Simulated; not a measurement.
# Band structure of SnCl$_{2}$

```xyz
3
Lattice="4.3001 0.0000 0.0000 -2.1500 3.7240 0.0000 0.0000 0.0000 6.6677" Properties=species:S:1:pos:R:3 pbc="T T T"
Sn    0.0000    0.0000    0.0000
Cl    0.0000    2.4826    1.4857
Cl    2.1500    1.2413    5.1820
```

Atoms are numbered in the order listed.

The cell was built from the CdI2 type and relaxed in the same program, and has space group P-3m1; it needn't be a known or the stable phase.

Spin–orbit coupling is left out, though it moves levels of the heavy atoms by tenths of an eV or more.

Method: DFT, PBE, all-electron LAPW, scalar-relativistic.

Numerical set-up: a Γ-centred 12×12×7 k mesh, Fermi–Dirac smearing of 0.05 eV, basis error target 1 meV/atom, no spin polarisation.

Points in fractions of the reciprocal vectors of this cell: Γ (0, 0, 0), M (0.5, 0, 0), K (0.333, 0.333, 0), A (0, 0, 0.5), L (0.5, 0, 0.5), H (0.333, 0.333, 0.5). The path joins them by straight lines in the order Γ–M–K–Γ–A–L–H–A–L; legs that retrace an earlier one aren't tabulated. Energies are in eV from the top of the valence band.

Question: Is there a gap, and where are the band edges?

Answer: 2.27 eV, indirect from H (0.333, 0.333, 0.5) to A (0, 0, 0.5).

Question: List the levels between -14 and 7 eV at the symmetry points.

Answer: 
Γ: -13.85, -5.53, -2.06 (×2), -1.99 (×2), -1.51, -1.03, 2.40, 4.03 (×2), 6.81
M: -13.94, -13.79, -6.13, -3.50, -2.86, -2.45, -1.84, -1.75, -0.38, 3.25, 4.73, 4.95, 6.76
K: -13.84 (×2), -6.16, -3.24 (×2), -2.79, -1.87 (×2), -0.10, 4.51 (×2), 4.57
A: -13.88, -5.48, -2.09 (×2), -1.97 (×2), -1.90, -0.63, 2.27, 3.99 (×2)
L: -13.93, -13.80, -6.13, -3.61, -2.82, -2.27, -1.90, -1.76, -0.42, 3.30, 4.81, 4.84
H: -13.84 (×2), -6.14, -3.35 (×2), -2.88, -1.69 (×2), 0.00, 4.30 (×2), 4.52

Kohn–Sham gaps of semilocal functionals usually fall short of measured ones.

Cost: the run behind this (3 atoms in its input) took 60 s of wall time on one thread (processor not recorded). The program was a development build.
